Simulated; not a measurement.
The calculation used DFT PBE, scalar-relativistic, plane waves, PAW. All cells share a 420 eV cutoff and Γ-centred k meshes spaced at most about 0.3 Å⁻¹ (about 0.25 or finer for metals, 2π included). Collinear spin in cells that started with moments and kept them past the coarse steps, no spin elsewhere.

Each of these unrelaxed guesses is relaxed in cell and atoms within its symmetry. A guess keeps its type if space group and coordination stay and the shape of the cell changes little (axis ratios within about 15 %, angles within 6°); the volume may change.

1. ZnAuC4N4 (collinear spin from parallel moments)

Space group P-43m (No. 215). a = 5.883 Å, b = 5.883 Å, c = 5.883 Å, α = 90.00°, β = 90.00°, γ = 90.00°
```tsv
atom	site	symmetry	x	y	z
Zn	1a	-43m	0.0000	0.0000	0.0000
C	4e	.3m	0.1881	0.1881	0.1881
Au	1b	-43m	0.5000	0.5000	0.5000
N	4e	.3m	0.3030	0.3030	0.3030
```

2. CoAgC4N4 (collinear spin from parallel moments)

Space group P-43m (No. 215). a = 6.004 Å, b = 6.004 Å, c = 6.004 Å, α = 90.00°, β = 90.00°, γ = 90.00°
| atom | site | symmetry | x | y | z |
| --- | --- | --- | --- | --- | --- |
| Co | 1b | -43m | 0.5000 | 0.5000 | 0.5000 |
| Ag | 1a | -43m | 0.0000 | 0.0000 | 0.0000 |
| C | 4e | .3m | 0.1944 | 0.1944 | 0.1944 |
| N | 4e | .3m | 0.3070 | 0.3070 | 0.3070 |

3. KHf2O2

Space group I4/mmm (No. 139). a = 3.704 Å, b = 3.704 Å, c = 12.742 Å, α = 90.00°, β = 90.00°, γ = 90.00°
```
atom  site  symmetry       x       y       z
   K    2a     4/mmm  0.0000  0.0000  0.0000
  Hf    4e       4mm  0.0000  0.0000  0.3330
   O    4e       4mm  0.0000  0.0000  0.1387
```

Question: Which keep their type?

Answer: Guesses 1 and 2 keep their type.

| guess | kept | start group | end group | V start (Å³/atom) | V end | b/a and c/a, end over start | nearest neighbours start | nearest neighbours end |
| --- | --- | --- | --- | --- | --- | --- | --- | --- |
| 1 | yes | P-43m | P-43m | 20.4 | 23.1 | 1.00, 1.00 | Au 4, C 1, N 1, Zn 4 | Au 4, C 1, N 1, Zn 4 |
| 2 | yes | P-43m | P-43m | 21.6 | 21.8 | 1.00, 1.00 | Ag 4, C 1, Co 4, N 1 | Ag 4, C 1, Co 4, N 1 |
| 3 | no | I4/mmm | I4/mmm | 17.5 | 17.3 | 1.00, 1.81 | Hf 5, K 2, O 1 | Hf 4, K 6, O 4 |

Neighbours count within 15 % of an atom's shortest distance; end groups are read at 0.02 Å (0.05 Å in metals).

These runs have no spin–orbit coupling, which can matter for Au and Hf. In such compounds of Co a zero gap at this level may well be an artefact, since no Hubbard U is applied. In KHf2O2 I4/mmm an odd number of electrons in the primitive cell allows no gap without spin; a larger cell or a magnetic state could open one. The magnetic state reached may not be the lowest. Cells relaxed within their symmetry can be saddle points.

Run times: 3 of the runs behind this (PBE cell relaxation; inputs of 5 to 10 atoms) took 93 s to 22 min of wall time each, on one thread of various Arm Neoverse and Intel Xeon processors. Launch command: `dft run input.yaml --threads 1 --pin off --max-ram 2560MiB --backend cpu --events-out ev --progress --plain --runs-dir out`. The hosts were shared with other jobs. The program was a development build.
